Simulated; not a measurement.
**(110) slab of rocksalt CaSe, 14.5 Å thick as cut, bare faces**

PAW, plane waves, no spin–orbit coupling unless named; atoms relaxed with PBEsol, the curve by HSE06. The curve holds the local part of the PAW potentials, so its shape inside matter depends on the files.

```cif
data_structure
_symmetry_space_group_name_H-M 'P 1'
_symmetry_Int_Tables_number 1
_cell_length_a 4.1497
_cell_length_b 5.8685
_cell_length_c 27.5239
_cell_angle_alpha 90.000
_cell_angle_beta 90.000
_cell_angle_gamma 90.000
_cell_volume 670.28
loop_
_atom_site_label
_atom_site_type_symbol
_atom_site_fract_x
_atom_site_fract_y
_atom_site_fract_z
_atom_site_occupancy
Se1 Se 0.49880 0.99956 0.76528 1
Se2 Se 0.49945 0.99894 0.46262 1
Se3 Se 0.49926 0.99933 0.61349 1
Se4 Se 0.49986 0.99830 0.31187 1
Se5 Se 0.99941 0.49928 0.53733 1
Se6 Se 0.99884 0.49772 0.23484 1
Se7 Se 0.99941 0.49967 0.68812 1
Se8 Se 0.99951 0.49852 0.38654 1
Ca1 Ca 0.99940 0.99910 0.53887 1
Ca2 Ca 0.99980 0.99772 0.24315 1
Ca3 Ca 0.99915 0.99974 0.69249 1
Ca4 Ca 0.99988 0.99836 0.38870 1
Ca5 Ca 0.49935 0.49984 0.75688 1
Ca6 Ca 0.49958 0.49872 0.46124 1
Ca7 Ca 0.49964 0.49940 0.61137 1
Ca8 Ca 0.49936 0.49826 0.30769 1
```

Planar mean of the electrostatic potential energy along the normal, from the vacuum level:

| z (Å) | v (eV) |
| --- | --- |
| 0.00 | 0.00 |
| 0.29 | 0.00 |
| 0.72 | 0.00 |
| 1.00 | 0.00 |
| 1.29 | 0.00 |
| 1.72 | 0.00 |
| 2.01 | 0.00 |
| 2.44 | 0.00 |
| 2.72 | 0.00 |
| 3.01 | 0.00 |
| 3.44 | 0.00 |
| 3.73 | -0.01 |
| 4.01 | -0.04 |
| 4.44 | -0.13 |
| 4.73 | -0.28 |
| 5.02 | -0.59 |
| 5.45 | -1.83 |
| 5.73 | -3.88 |
| 6.02 | -6.19 |
| 6.45 | -9.19 |
| 6.74 | -9.73 |
| 7.17 | -7.31 |
| 7.45 | -5.07 |
| 7.74 | -5.62 |
| 8.17 | -9.01 |
| 8.46 | -9.90 |
| 8.74 | -9.11 |
| 9.17 | -6.01 |
| 9.46 | -4.04 |
| 9.75 | -4.06 |
| 10.18 | -7.36 |
| 10.46 | -9.25 |
| 10.75 | -9.80 |
| 11.18 | -7.59 |
| 11.47 | -5.13 |
| 11.90 | -5.02 |
| 12.19 | -7.43 |
| 12.47 | -9.34 |
| 12.90 | -9.41 |
| 13.19 | -7.60 |
| 13.48 | -5.25 |
| 13.91 | -4.29 |
| 14.19 | -6.43 |
| 14.48 | -8.62 |
| 14.91 | -9.80 |
| 15.20 | -8.54 |
| 15.48 | -6.22 |
| 15.91 | -4.34 |
| 16.20 | -6.35 |
| 16.63 | -9.43 |
| 16.92 | -9.75 |
| 17.20 | -8.44 |
| 17.63 | -5.03 |
| 17.92 | -3.70 |
| 18.21 | -4.92 |
| 18.64 | -8.19 |
| 18.92 | -9.71 |
| 19.21 | -9.70 |
| 19.64 | -6.87 |
| 19.93 | -4.97 |
| 20.21 | -6.02 |
| 20.64 | -9.37 |
| 20.93 | -9.71 |
| 21.36 | -7.35 |
| 21.65 | -5.09 |
| 21.93 | -2.78 |
| 22.36 | -0.89 |
| 22.65 | -0.43 |
| 22.94 | -0.21 |
| 23.37 | -0.08 |
| 23.65 | -0.04 |
| 23.94 | -0.02 |
| 24.37 | -0.01 |
| 24.66 | -0.01 |
| 24.94 | -0.01 |
| 25.37 | -0.01 |
| 25.66 | 0.00 |
| 26.09 | 0.00 |
| 26.38 | 0.00 |
| 26.66 | 0.00 |
| 27.09 | 0.00 |
| 27.38 | 0.00 |

Task: How far below the vacuum level do the top filled and the lowest empty level lie, by each functional?

Result: PBEsol: 4.38 and 2.73 eV (gap 1.65 eV, a 6×4×1 mesh); HSE06: 4.87 and 2.22 eV (gap 2.65 eV, a 4×3×1 mesh); r²SCAN: 4.55 and 2.42 eV (gap 2.13 eV, a 4×3×1 mesh). Either level can be a surface state and not a band edge of the crystal.

Timing: 3 timed runs behind this (inputs of 16 atoms) took 2.6 to 14 s of wall time each, on one NVIDIA GB200 GPU, with 8 threads of Arm Neoverse V2. Among them: r2SCAN single point, 2.6 s; HSE06 single point, 14 s. Launch command: `dft run in.yaml --threads 8 --pin off --max-ram 118750MiB --runs-dir r --events-out ev --progress --plain --backend cuda --devices 0, --max-vram 170GiB`. The times give a sense of scale, and aren't a controlled comparison. The hosts were shared, so the times are rough. The program was a development build.
